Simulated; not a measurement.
A trial structure of SiB6 was built thus: random cell by space group and Wyckoff sites (R-3, No. 148). Lengths were set from tabulated atomic sizes, so they are only a guess.

```cif
data_structure
_symmetry_space_group_name_H-M 'P 1'
_symmetry_Int_Tables_number 1
_cell_length_a 5.3005
_cell_length_b 5.3005
_cell_length_c 5.3005
_cell_angle_alpha 40.949
_cell_angle_beta 40.949
_cell_angle_gamma 40.949
_cell_volume 57.74
loop_
_atom_site_label
_atom_site_type_symbol
_atom_site_fract_x
_atom_site_fract_y
_atom_site_fract_z
_atom_site_occupancy
Si1 Si 0.50000 0.50000 0.50000 1
B1 B 0.06065 0.06222 0.56578 1
B2 B 0.56578 0.06065 0.06222 1
B3 B 0.06222 0.56578 0.06065 1
B4 B 0.93935 0.93778 0.43422 1
B5 B 0.43422 0.93935 0.93778 1
B6 B 0.93778 0.43422 0.93935 1
```

Theory: DFT PBE, scalar-relativistic, plane waves, PAW. Cutoff 420 eV, Gaussian smearing, Γ-centred meshes. Cell and atoms relax first on a coarse mesh and then on a finer one. In between, the cell is made exact in the group found at 0.06 Å. In metals the finer mesh still leaves noise of several meV/atom or more. The steps can't lower the symmetry of their start. No spin polarisation.

A guess keeps its type if space group and coordination stay and the shape of the cell changes little (axis ratios within about 15 %, angles within 6°); the volume may change.

Question: Does this structure survive the relaxation?

Answer: It keeps its type. The symmetry stays R-3m (No. 166). The volume per atom grows by 2.3 %, from 8.2 to 8.4 Å³. The shortest distance goes from 1.83 Å (B–B) to 1.84 Å (B–B). The ratio c/a of the conventional cell changes by a factor of 1.05. Counting neighbours within 15 % of an atom's shortest distance, the start has B 7, Si 12 and the end B 7, Si 12.

The last run used a 12×12×12 mesh for its 7-atom cell and Gaussian smearing of 0.10 eV. Weakly bound directions are ill-defined at this level, which has no dispersion term. Symmetry constrained the relaxation, so the result can be a saddle point.

Wall-clock times with 7 atoms in the input, where recorded: PBE single point, 1.6 s; PBE cell relaxation (2 runs), 8.4 to 65 s each. They ran on one thread of Intel Xeon 6975P-C (Granite Rapids). Launch command: `dft run input.yaml --threads 1 --pin off --max-ram 2560MiB --backend cpu --events-out ev --progress --plain --runs-dir out`. This isn't a like-for-like benchmark. The hosts were shared with other jobs. The program was a development build.
